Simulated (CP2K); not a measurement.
TiSe:

```
CELL_PARAMETERS angstrom
3.40340 0.00000 0.00000
0.00000 3.40340 0.00000
0.00000 0.00000 3.40340
ATOMIC_POSITIONS crystal
Ti 0.00000 0.00000 0.00000
Se 0.50000 0.50000 0.50000
```

The cell comes from a database or a generator and needn't be the stable form of this composition.

Base run:

- Program: CP2K 2026.2
- Functional: BEEF-vdW
- Potentials or basis: POTENTIAL_UZH Ti GTH-PBE-q12, Se GTH-PBE-q6; TZVP-MOLOPT-PBE-GTH basis
- Density cutoff: 9184 eV
- k mesh: 8 × 8 × 8
- Occupations: fermi-dirac, width 0.05 eV
- Spin: no spin polarisation

Its results: band gap on the k mesh none (metal or under the smearing width); pressure -12.4 GPa.

After a change of settings the same cell gave: band gap on the k mesh none (metal or under the smearing width); pressure -17.7 GPa. Which change was it?
A. functional from BEEF-vdW to LDA
B. functional from BEEF-vdW to PBE
C. functional from BEEF-vdW to HLE17
D. functional from BEEF-vdW to HLE16

C.

Caveats: the potentials were made for another functional, which shifts forces and pressure; the basis of atomic orbitals isn't converged, which shifts pressures, moduli and gaps; the potentials were made for a functional far from this one (some runs).

Run times: 7 timed runs behind this (inputs of 2 atoms) took 33 to 80 s of wall time each (median 37 s), on one thread of Arm Neoverse V2. For example: LDA band structure, 33 s; PBE single point, 35 s; BEEF-vdW single point, 37 s; HLE16 single point, 37 s; HLE17 band structure, 80 s. This isn't a like-for-like benchmark. The hosts were shared with other jobs.
